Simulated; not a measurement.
**CdTe (wurtzite) under strain**

CdTe in the wurtzite structure, relaxed with r2SCAN. Space group P6_3mc (No. 186), hexagonal; conventional cell a = 4.634 Å, c = 7.596 Å, 35.32 Å³ an atom. Around Cd lie 4 Te at 2.84 Å; around Te lie 4 Cd at 2.84 Å.

The axes x, y and z are those of this cell:
```
Cd Te
1.0
     4.63411    0.00000    0.00000
    -2.31705    4.01326    0.00000
     0.00000    0.00000    7.59631
Cd Te
2 2
Direct
  0.33333 0.66667 0.00027
  0.66667 0.33333 0.50027
  0.33333 0.66667 0.37473
  0.66667 0.33333 0.87473
```

Unstrained: The PBE gap is direct at Γ: 0.696 eV. The r2SCAN gap is direct at Γ: 1.208 eV. HSE06 gives a direct gap of 1.548 eV at Γ. Meshes: PBE 6×6×4, r2SCAN 6×6×4, HSE06 6×6×2. Strains are changes of length per length, and xy shears are angles. After each strain the atoms were relaxed again with r2SCAN within the symmetry that the strain leaves, so tilts or polar shifts that break it weren't tested; points keep the names that they have in the unstrained zone. The calculation is spin-unpolarised, and the structure need not be a phase that has been made.

Changes of the least gap in eV (an overlap counts as a negative gap):
```csv
strain,volume change (%),space group,PBE,r2SCAN,HSE06,"energy rise, r2SCAN (meV/atom)"
"epitaxial +5.0 % in the xy plane, free normal strain -3.74 %",+6.1,P6_3mc,-0.259,-0.300,-0.320,37.0
"xy shear, engineering strain (angle) -5.0 %",-0.1,P2_1,-0.100,-0.105,-0.108,3.6
isotropic -1.5 % on every length,-4.4,P6_3mc,+0.141,+0.153,+0.160,9.1
"epitaxial +1.5 % in the xy plane, free normal strain -1.19 %",+1.8,P6_3mc,-0.062,-0.065,-0.065,3.6
```

Epitaxial +5.0 % in the xy plane, free normal strain -3.74 %. PBE: the gap goes from 0.696 to 0.437 eV (-0.259 eV); least and direct gap lie within 0.04 eV, so its kind isn't settled. HSE06: the gap goes from 1.548 to 1.228 eV (-0.320 eV); with r2SCAN the top three valence levels at Γ, grouped 2+1 from the top over 65 meV, become 1+2 over 206 meV. Stress change with r2SCAN, compression positive: xx -3.09, yy -3.09, zz +0.07 GPa.

Xy shear, engineering strain (angle) -5.0 %. HSE06: the gap goes from 1.548 to 1.440 eV (-0.108 eV); with r2SCAN the top three valence levels at Γ, grouped 2+1 from the top over 65 meV, become 1+1+1 over 187 meV. Stress change with r2SCAN, compression positive: xx -0.05, yy +0.04, zz -0.05, xy +0.64 GPa.

Isotropic -1.5 % on every length. HSE06: the gap goes from 1.548 to 1.708 eV (+0.160 eV); with r2SCAN the top three valence levels at Γ, grouped 2+1 from the top over 65 meV, become 2+1 over 74 meV. Stress change with r2SCAN, compression positive: xx +1.98, yy +1.98, zz +2.07 GPa. For HSE06, dE_g/d ln V = -3.5 eV over this step.

Epitaxial +1.5 % in the xy plane, free normal strain -1.19 %. HSE06: the gap goes from 1.548 to 1.483 eV (-0.065 eV); with r2SCAN the top three valence levels at Γ, grouped 2+1 from the top over 65 meV, become 1+2 over 55 meV. Stress change with r2SCAN, compression positive: xx -1.02, yy -1.02, zz +0.04 GPa.

Spin-orbit coupling is left out, which matters wherever the heavy atoms make up the band edges.

The meshes of the hybrids are coarse, so their gaps aren't converged to the digits shown.

The splittings at Γ are without spin-orbit coupling, which regroups them where it is of like size or larger.

Wall times with 4 atoms in the input: PBE single point (5 runs), 3.5 to 8.3 s each; r2SCAN single point (5 runs), 6.6 to 16 s each; HSE06 single point (5 runs), 76 s to 2.4 min each. They ran on 4 threads of Arm Neoverse V2. Launch command: `dft run input.yaml --threads 4 --pin off --max-ram 4608MiB --backend cpu --events-out ev --progress --plain --runs-dir out`. The times give a sense of scale, and aren't a controlled comparison. The hosts were shared, and the program was a development build.
